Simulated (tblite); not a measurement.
## A script for Sr2SO (GFN1-xTB)

These are simulated results from tblite 0.8.0, not measurements. The cell was built from a prototype and was relaxed with r2SCAN in plane waves (unnamed code). It may be hypothetical. All runs are without spin polarisation.

The symmetry is R-3m (No. 166, trigonal); conventional cell a = 3.942 Å, c = 19.569 Å, 21.95 Å³ an atom. Around O lie 6 Sr at 2.68 Å; around S lie 6 Sr at 2.93 Å; around Sr lie 3 O at 2.68 Å and 3 S at 2.93 Å.

tblite solves periodic systems at the zone centre alone, so the script builds a cluster of 3×3×1 conventional cells (108 atoms), which folds in a coarse mesh of k points.

run.py reads:

```python
import json
from ase import Atoms
from ase.build import make_supercell
from ase.units import Bohr, GPa, Hartree
from tblite.interface import Calculator

atoms = Atoms(['O', 'S', 'Sr', 'Sr'],
              cell=[[1.97121, 1.138079, 6.523161], [-1.97121, 1.138079, 6.523161], [-0.0, -2.276157, 6.523161]],
              scaled_positions=[[1.0, -0.0, 0.0], [0.5, 0.5, 0.5], [0.260819, 0.260819, 0.260819], [0.739181, 0.739181, 0.739181]],
              pbc=True)
cluster = make_supercell(atoms, [[3, -3, 0], [0, 3, -3], [1, 1, 1]])
calc = Calculator('GFN1-xTB', cluster.numbers, cluster.positions / Bohr, lattice=cluster.cell[:] / Bohr, periodic=cluster.pbc)
calc.set('temperature', 0.02 / Hartree)
calc.set('max-iter', 150)
res = calc.singlepoint()
levels = res.get('orbital-energies') * Hartree
nv = round(res.get('orbital-occupations').sum() / 2)
cells = len(cluster) // len(atoms)
out = {'energy_per_cell': res.get('energy') * Hartree / cells, 'homo': levels[nv - 1], 'lumo': levels[nv],
       'stress': (-res.get('virial') * Hartree / cluster.get_volume() / GPa).tolist(), 'charges': res.get('charges')[:len(atoms)].tolist(), 'electrons': 2 * nv / cells}
json.dump(out, open('results.json', 'w'))
for key, value in out.items():
    print(key, value)
```

Command: `python run.py`. It took 44 s on 1 thread of Arm Neoverse V1 (shared host), peak memory 0.19 GiB.

The log:

```
------------------------------------------------------------
  cycle        total energy    energy error   density error
------------------------------------------------------------
      1     -214.9815320337  -2.1463760E+02   1.0586827E+00
      2      37207.50993488   3.7422491E+04   3.0809092E+00
      3      13124.98575893  -2.4082524E+04   1.7172271E+00
      4      56860.72349115   4.3735738E+04   3.7978889E+00
      5      47729.56691407  -9.1311566E+03   3.6394388E+00
      6      26105.03642577  -2.1624530E+04   3.2890915E+00
      7      28071.01649066   1.9659801E+03   2.8898729E+00
      8      28603.37281407   5.3235632E+02   2.7119640E+00
      9      21511.60416140  -7.0917687E+03   3.0345122E+00
     10      21439.06563832  -7.2538523E+01   3.0545814E+00
     11      21309.45709457  -1.2960854E+02   3.1003830E+00
     12      21314.51726421   5.0601696E+00   3.0970324E+00
     13      21245.62669711  -6.8890567E+01   3.0950879E+00
     14      21205.18335955  -4.0443338E+01   3.0423738E+00
     15      21089.14327152  -1.1604009E+02   3.0258291E+00
     16      21127.11064938   3.7967378E+01   2.9808016E+00
     17      21086.80670563  -4.0303944E+01   3.0015876E+00
     18      21086.05887994  -7.4782569E-01   3.0023340E+00
     19      21086.67626317   6.1738323E-01   3.0016666E+00
     20      20983.69958783  -1.0297668E+02   3.0153777E+00
     21      20955.97407571  -2.7725512E+01   2.9995290E+00
     22      20914.61106524  -4.1363010E+01   3.0218133E+00
     23      20894.19558275  -2.0415482E+01   3.0196745E+00
     24      20821.81625960  -7.2379323E+01   3.0423544E+00
     25      20827.21909695   5.4028373E+00   3.0367448E+00
     26      20887.43127908   6.0212182E+01   3.0440894E+00
     27      20797.73240750  -8.9698872E+01   3.0288796E+00
     28      20707.79997475  -8.9932433E+01   3.0296163E+00
     29      20676.76562371  -3.1034351E+01   3.0413869E+00
     30      20657.66764121  -1.9097983E+01   3.0534984E+00
     31      20683.17660064   2.5508959E+01   3.0499184E+00
     32      20680.32642088  -2.8501798E+00   3.0519855E+00
     33      20657.22001709  -2.3106404E+01   3.0178653E+00
     34      20670.22553776   1.3005521E+01   3.0167367E+00
     35      20649.00682370  -2.1218714E+01   3.0279187E+00
     36      20731.04584489   8.2039021E+01   3.0182537E+00
     37      20700.94914095  -3.0096704E+01   3.0190802E+00
     38      20798.95855262   9.8009412E+01   3.0120302E+00
     39      20783.76979498  -1.5188758E+01   3.0173636E+00
     40      20819.32172990   3.5551935E+01   3.0222876E+00
     41      20812.34846448  -6.9732654E+00   3.0243355E+00
     42      20772.01894520  -4.0329519E+01   3.0305977E+00
     43      20831.48205380   5.9463109E+01   3.0304666E+00
     44      20816.65583612  -1.4826218E+01   3.0336891E+00
     45      20827.76797163   1.1112136E+01   3.0448566E+00
     46      20821.06612571  -6.7018459E+00   3.0464945E+00
     47      20801.48897395  -1.9577152E+01   3.0494579E+00
     48      20819.33282952   1.7843856E+01   3.0285992E+00
     49      20833.85354325   1.4520714E+01   3.0276986E+00
     50      20855.92132559   2.2067782E+01   3.0216539E+00
[... 5 lines left out ...]
     56      20471.35144695  -3.8774043E+01   3.0125717E+00
     57      20500.46653441   2.9115087E+01   3.0130574E+00
     58      20494.46446564  -6.0020688E+00   3.0135016E+00
     59      20491.43391408  -3.0305516E+00   3.0141871E+00
     60      20493.87557389   2.4416598E+00   3.0140872E+00
     61      20507.32355303   1.3447979E+01   2.9973079E+00
     62      20496.41510948  -1.0908444E+01   2.9960714E+00
     63      20510.43557478   1.4020465E+01   3.0021110E+00
     64      20475.16192882  -3.5273646E+01   2.9897187E+00
     65      20416.39423101  -5.8767698E+01   3.0074093E+00
     66      20316.24007316  -1.0015416E+02   2.9999300E+00
     67      20314.14518676  -2.0948864E+00   3.0093494E+00
     68      20341.68822264   2.7543036E+01   3.0188800E+00
     69      20338.53856633  -3.1496563E+00   3.0113928E+00
     70      20332.55851260  -5.9800537E+00   3.0200074E+00
     71      20304.08842195  -2.8470091E+01   3.0223325E+00
     72      20357.25438702   5.3165965E+01   3.0184575E+00
     73      20145.18239423  -2.1207199E+02   3.0055624E+00
     74      20179.91344121   3.4731047E+01   3.0074076E+00
     75      20226.06913139   4.6155690E+01   3.0084742E+00
     76      19964.58539355  -2.6148374E+02   2.9945434E+00
     77      20004.58282872   3.9997435E+01   2.9932774E+00
     78      19927.88082368  -7.6702005E+01   3.0280349E+00
     79      19930.37733201   2.4965083E+00   3.0275365E+00
     80      19931.63381428   1.2564823E+00   3.0244246E+00
     81      19831.64068280  -9.9993131E+01   3.0220308E+00
     82      19646.73172486  -1.8490896E+02   3.0080339E+00
     83      19641.16280870  -5.5689162E+00   3.0090083E+00
     84      19427.36710592  -2.1379570E+02   2.9853467E+00
     85      19533.14315409   1.0577605E+02   2.9777989E+00
     86      19577.03246657   4.3889312E+01   2.9816988E+00
     87      19550.39116297  -2.6641304E+01   2.8996708E+00
     88      19446.16673993  -1.0422442E+02   2.8602699E+00
     89      19274.42416782  -1.7174257E+02   2.8784604E+00
     90      19353.24826135   7.8824094E+01   2.8686067E+00
     91      19296.34278971  -5.6905472E+01   2.8691839E+00
     92      19190.60163352  -1.0574116E+02   2.8674631E+00
     93      19439.02670629   2.4842507E+02   2.8288091E+00
     94      19251.60963297  -1.8741707E+02   2.8318862E+00
     95      19128.91041117  -1.2269922E+02   2.8319703E+00
     96      19136.82758434   7.9171732E+00   2.8161987E+00
     97      19071.50242428  -6.5325160E+01   2.8065381E+00
     98      18993.17387917  -7.8328545E+01   2.8003178E+00
     99      19003.13258430   9.9587051E+00   2.7936385E+00
    100      18973.23872418  -2.9893860E+01   2.7903323E+00
    101      18873.38444979  -9.9854274E+01   2.8224754E+00
    102      18778.90113105  -9.4483319E+01   2.8093001E+00
    103      18764.61576677  -1.4285364E+01   2.8075247E+00
    104      18550.74492742  -2.1387084E+02   2.8078427E+00
    105      18278.97427841  -2.7177065E+02   2.7860771E+00
    106      18285.37721818   6.4029398E+00   2.7773138E+00
    107      18139.76948496  -1.4560773E+02   2.7832727E+00
    108      18080.15706983  -5.9612415E+01   2.7809245E+00
    109      17526.42692840  -5.5373014E+02   2.7949063E+00
    110      17592.79950563   6.6372577E+01   2.8081877E+00
    111      17490.55088956  -1.0224862E+02   2.7924887E+00
    112      17454.27410083  -3.6276789E+01   2.7896742E+00
    113      17475.18466929   2.0910568E+01   2.7914315E+00
    114      17426.13355780  -4.9051111E+01   2.7863593E+00
    115      16885.82792576  -5.4030563E+02   2.7580425E+00
    116      16814.57595878  -7.1251967E+01   2.7555015E+00
    117      16773.31679773  -4.1259161E+01   2.7558732E+00
    118      16687.79427652  -8.5522521E+01   2.7508204E+00
    119      16980.55914652   2.9276487E+02   2.7982512E+00
    120      17050.66715125   7.0108005E+01   2.8230125E+00
    121      16896.61141718  -1.5405573E+02   2.8195825E+00
    122      16920.72730892   2.4115892E+01   2.8206111E+00
    123      16893.75160612  -2.6975703E+01   2.8186493E+00
    124      17063.69010192   1.6993850E+02   2.7703869E+00
    125      16955.60655357  -1.0808355E+02   2.7718345E+00
    126      17366.14102834   4.1053447E+02   2.7637878E+00
    127      17146.13197761  -2.2000905E+02   2.7813179E+00
    128      17126.47969794  -1.9652280E+01   2.7854768E+00
    129      17278.40859538   1.5192890E+02   2.7721437E+00
    130      17258.08082087  -2.0327775E+01   2.7730811E+00
    131      17215.24514076  -4.2835680E+01   2.7729619E+00
    132      17180.80315237  -3.4441988E+01   2.7719772E+00
    133      17135.09386701  -4.5709285E+01   2.7777753E+00
    134      17161.39153618   2.6297669E+01   2.7759587E+00
    135      17153.07195976  -8.3195764E+00   2.7722637E+00
    136      17156.53390070   3.4619409E+00   2.7733674E+00
    137      17087.23151601  -6.9302385E+01   2.7714858E+00
    138      17029.48838186  -5.7743134E+01   2.7711089E+00
    139      16806.65206895  -2.2283631E+02   2.7599037E+00
    140      16525.90247502  -2.8074959E+02   2.7443249E+00
    141      15948.65972749  -5.7724275E+02   2.7092623E+00
    142      15940.75739125  -7.9023362E+00   2.7089458E+00
    143      15331.95986183  -6.0879753E+02   2.7224811E+00
    144      15309.49275456  -2.2467107E+01   2.7171590E+00
    145      15280.25674970  -2.9236005E+01   2.7185871E+00
    146      15289.77762659   9.5208769E+00   2.7189932E+00
    147      15277.85851420  -1.1919112E+01   2.7178928E+00
    148      14925.71322922  -3.5214528E+02   2.7311836E+00
    149      14952.01201976   2.6298791E+01   2.6939655E+00
    150      14935.07690951  -1.6935110E+01   2.6957039E+00
------------------------------------------------------------

 total:                                  43.510 sec
tblite.exceptions.TBLiteRuntimeError: SCF not converged in 150 cycles
```

The self-consistent cycle didn't converge within its limit, so this run gives no property of the crystal.

xTB was fitted mostly to molecules, and a small cluster samples few k points, so gaps, pressures and kinks along a curve can be far from a solid's.
